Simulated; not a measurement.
Theory: DFT PBE, scalar-relativistic, plane waves, PAW. All cells share a 420 eV cutoff and Γ-centred k meshes spaced about 0.3 Å⁻¹ or finer (0.25 for metals, 2π included). No spin polarisation.

All energies are static (0 K, no zero-point motion).

Two relaxed structures of Ti₆Mo:

A.

```
Ti Mo
1.0
    -3.26662    3.26662    2.97171
     3.26662   -3.26662    2.97171
     3.26662    3.26662   -2.97171
Ti Mo
6 1
Direct
  0.50000 0.50000 0.50000
  0.00000 0.00000 0.50000
  0.50000 0.00000 0.00000
  0.00000 0.50000 0.00000
  0.50000 0.00000 0.50000
  0.00000 0.50000 0.50000
  0.50000 0.50000 0.00000
```

B.

```
Ti Mo
1.0
     5.30810    0.00000    0.00000
     0.00000    5.30810    0.00000
     0.00000    0.00000    4.59769
Ti Mo
6 1
Direct
  0.50000 0.00000 0.50000
  0.00000 0.50000 0.50000
  0.24313 0.24313 0.00000
  0.75687 0.75687 0.00000
  0.75687 0.24313 0.00000
  0.24313 0.75687 0.00000
  0.00000 0.00000 0.50000
```

**Question.** Which is lower in energy, and by how much?

**Answer.** A is lower, by 37 meV/atom. A has space group I4/mmm (No. 139), 18.1 Å³/atom and no gap on its mesh; B has space group P4/mmm (No. 123), 18.5 Å³/atom and no gap. Counting all near atoms (those within 1.25 times the shortest distance at each site; a plus sign parts nearer from farther groups; a slash parts the counts of unlike sites), A has Ti 12, Mo 8+4 and B has Ti 10/2+8, Mo 4+8. Even the lower one lies +0.33 eV/atom against the reference forms of the elements (uncorrected), so neither is stable at this level. In A, Ti on a site of symmetry 2/m has 2 Mo at 2.75 Å, 4 Ti at 2.75 Å, 2 Ti at 2.97 Å and 4 Ti at 3.27 Å; around Ti on a site of symmetry mmm lie 8 Ti at 2.75 Å, 2 Ti at 2.97 Å and 2 Mo at 3.27 Å; around Mo lie 8 Ti at 2.75 Å and 4 Ti at 3.27 Å. In B, around Ti on a site of symmetry mmm lie 2 Mo at 2.65 Å and 8 Ti at 2.97 Å; Ti on a site of symmetry m2m has 4 Ti at 2.58–2.73 Å, 2 Mo at 2.94 Å and 4 Ti at 2.97 Å; around Mo lie 4 Ti at 2.65 Å and 8 Ti at 2.94 Å. Both come from trial cells of a structure search, whose lowest cell (Cmcm, 17.5 Å³/atom) lies 213 meV/atom below the lower of the two.

A magnetic state wasn't ruled out in cells without spin, among them P4/mmm. Trial moments fell under 0.15 μB along the way in I4/mmm; another start might hold them. With atoms moved at random, B (by 122 meV/atom) fell into a lower structure. A had no clear such test and can be a saddle point. Some candidate types were left out of the draw beforehand, so a known form may be missing.

Wall-clock times, where recorded: PBE single point (2 runs, 7 atoms), 14 to 19 s each on one thread; PBE cell relaxation (3 runs, 7 to 14 atoms), 57 to 82 s each on 1 to 4 threads. They ran on Intel Xeon 6975P-C (Granite Rapids). Launch command of the longest: `dft run input.yaml --threads 4 --pin off --max-ram 10240MiB --backend cpu --events-out ev --progress --plain --runs-dir out`. The times give a sense of scale, and aren't a controlled comparison. The hosts were shared, and the program was a development build.
